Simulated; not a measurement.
Start of a relaxation of Zn4Te3O:

```
Zn Te O
1.0
    -2.87500    2.87500    5.75000
     2.87500   -2.87500    5.75000
     2.87500    2.87500   -5.75000
Zn Te O
4 3 1
Direct
  0.68200 0.68200 0.57600
  0.10600 0.10600 0.42400
  0.31800 0.89400 0.00000
  0.89400 0.31800 0.00000
  0.50000 0.50000 0.00000
  0.25000 0.75000 0.50000
  0.75000 0.25000 0.50000
  0.00000 0.00000 0.00000
```

Theory: DFT PBE, scalar-relativistic, plane waves, PAW. Cutoff 420 eV, Gaussian smearing, Γ-centred meshes. Cell and atoms relax first on a coarse mesh, the cell is then made exact in the group found at 0.06 to 0.08 Å, and last on a converged mesh; the steps can't lower the symmetry of their start. No spin polarisation.

A guess keeps its type if space group and coordination stay and the shape of the cell changes little (axis ratios within about 15 %, angles within 6°); the volume may change.

Task: Does it keep its structure type, or change into something else?

Result: It keeps its type. The symmetry stays I-42m (No. 121). The volume per atom grows by 0.9 %, from 23.8 to 24.0 Å³. The shortest distance goes from 2.11 Å (Zn–O) to 2.05 Å (Zn–O). The ratio c/a of the conventional cell changes by a factor of 0.97. Counting neighbours within 15 % of an atom's shortest distance, the start has O 4, Te 4, Zn 1 and the end O 4, Te 4, Zn 1.

The last run used a 10×10×10 mesh for its 8-atom cell and Gaussian smearing of 0.01 eV. Spin–orbit coupling, which can matter for Te, is left out. Symmetry constrained the relaxation, so the result can be a saddle point.

Run times: of two of the runs behind this (PBE cell relaxation; inputs of 8 atoms), the shorter took 15 s of wall time and the longer 4 min, on one thread of Intel Xeon 6975P-C (Granite Rapids). Launch command: `dft run input.yaml --threads 1 --pin off --max-ram 2560MiB --backend cpu --events-out ev --progress --plain --runs-dir out`. The hosts were shared, and the program was a development build.
